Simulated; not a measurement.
Suppose SnGe3Te4 takes space group Pm (No. 6), with Sn on 1a; Ge on 1b, 1b and 1a; Te on 1a, 1b, 1b and 1a. This trial cell of SnGe3Te4 was written down by chemical analogy.

Level of theory: DFT PBE, scalar-relativistic, plane waves, PAW. Cutoff 420 eV, Γ-centred mesh, Gaussian smearing, no spin polarisation.

Energies over the elements count from the elements' standard structures at the same level, with no fitted energy shifts. The references include grey tin.

**Question.** Give the relaxed lattice parameters and positions.

**Answer.**

Space group Pm (No. 6). a = 4.438 Å, b = 4.313 Å, c = 12.467 Å, α = 90.00°, β = 90.71°, γ = 90.00°
```
atom  site  symmetry       x       y       z
  Sn    1a         m  0.2813  0.0000  0.8826
  Ge    1b         m  0.7917  0.5000  0.6332
  Ge    1b         m  0.7192  0.5000  0.1414
  Ge    1a         m  0.1712  0.0000  0.3824
  Te    1a         m  0.2260  0.0000  0.6101
  Te    1b         m  0.7825  0.5000  0.8590
  Te    1b         m  0.7396  0.5000  0.3659
  Te    1a         m  0.2885  0.0000  0.1255
```

Sn has 5 Te at 3.03–3.11 Å and 1 Te at 3.40 Å; Ge on its first site has 3 Te at 2.81–2.91 Å and 3 Te at 3.32–3.34 Å; Ge on its second site is surrounded by 3 Te at 2.80–2.89 Å, 2 Te at 3.33 Å and 1 Te at 3.54 Å; Te on its first site is surrounded by 3 Ge at 2.85–2.91 Å, 2 Ge at 3.32 Å and 1 Sn at 3.40 Å; 4 more sites not described. Another local minimum with the same sites may exist.

**Question.** Where does its energy lie, and is it a metal?

**Answer.** The energy over the elements is −0.122 eV/atom. The gap on the 8×8×4 mesh of the 8-atom cell is 0.44 eV. It lies below the elements, which doesn't yet make it stable against other compounds or structures.

The last run used Gaussian smearing of 0.02 eV. These runs have no spin–orbit coupling, which can matter for Te. Kohn–Sham gaps at this level usually fall short of measured ones. The missing spin–orbit coupling can work the other way here. The reference form of Te is held partly by dispersion forces, which this level lacks. A structure relaxed within its symmetry needn't be a true minimum.

Run times: of two of the runs behind this (PBE cell relaxation; inputs of 8 atoms), the shorter took 1.9 min of wall time and the longer 14 min, on 1 to 4 threads of Intel Xeon at 2.5 GHz (Skylake/Cascade Lake). Launch command of the longer: `dft run input.yaml --threads 1 --pin off --max-ram 2560MiB --backend cpu --events-out ev --progress --plain --runs-dir out`. The hosts were shared with other jobs. The program was a development build.
